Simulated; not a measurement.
Method: DFT PBE, scalar-relativistic, plane waves, PAW. All cells share a 420 eV cutoff and Γ-centred k meshes spaced about 0.3 Å⁻¹ or finer (0.25 for metals, 2π included). Collinear spin in cells that started with moments and kept them past the coarse steps, no spin elsewhere.

All energies are static (0 K, no zero-point motion). All come from trial cells, and lower structures may exist.

Question: These unrelaxed guesses for MnI₄ are each relaxed within their symmetry. Order them by the energy at which they end, lowest first.
A.

```
CELL_PARAMETERS angstrom
4.63728 -4.93306 0.00000
4.63728 4.93306 0.00000
0.00000 0.00000 4.12607
ATOMIC_POSITIONS crystal
Mn 0.00000 0.00000 0.00000
I 0.27967 0.27967 0.00000
I 0.18155 0.81845 0.50000
I 0.81845 0.18155 0.50000
I 0.72033 0.72033 0.00000
```

B.

```
CELL_PARAMETERS angstrom
4.43406 -5.31752 0.00000
4.43406 5.31752 0.00000
0.00000 0.00000 4.04045
ATOMIC_POSITIONS crystal
Mn 0.50000 0.50000 0.50000
I 0.73274 0.26726 0.50000
I 0.28356 0.28356 0.00000
I 0.71644 0.71644 0.00000
I 0.26726 0.73274 0.50000
```

Answer: B (ends in Cmmm, 0 meV/atom), A (ends in Cmmm, 19 meV/atom).

No dispersion correction is applied, so the spacing and binding between layers, chains or molecules are poorly described (Cmmm at 40.0 Å³/atom, Cmmm at 43.3 Å³/atom), and this can change margins and order among such cells. These runs have no spin–orbit coupling, which can matter for I. No Hubbard U is applied to the 3d shell of Mn. Another magnetic order may lie lower. Cells relaxed within their symmetry can be saddle points. Some structure types and database cells were kept out of the candidates from the start, so a known form may be missing.

Cost: 4 of the runs behind this (PBE cell relaxation; inputs of 5 atoms) took 89 s to 22 min of wall time each, on one thread of Intel Xeon Platinum 8488C (Sapphire Rapids). Launch command: `dft run input.yaml --threads 1 --pin off --max-ram 2560MiB --backend cpu --events-out ev --progress --plain --runs-dir out`. The hosts were shared, so the times are rough. The program was a development build.
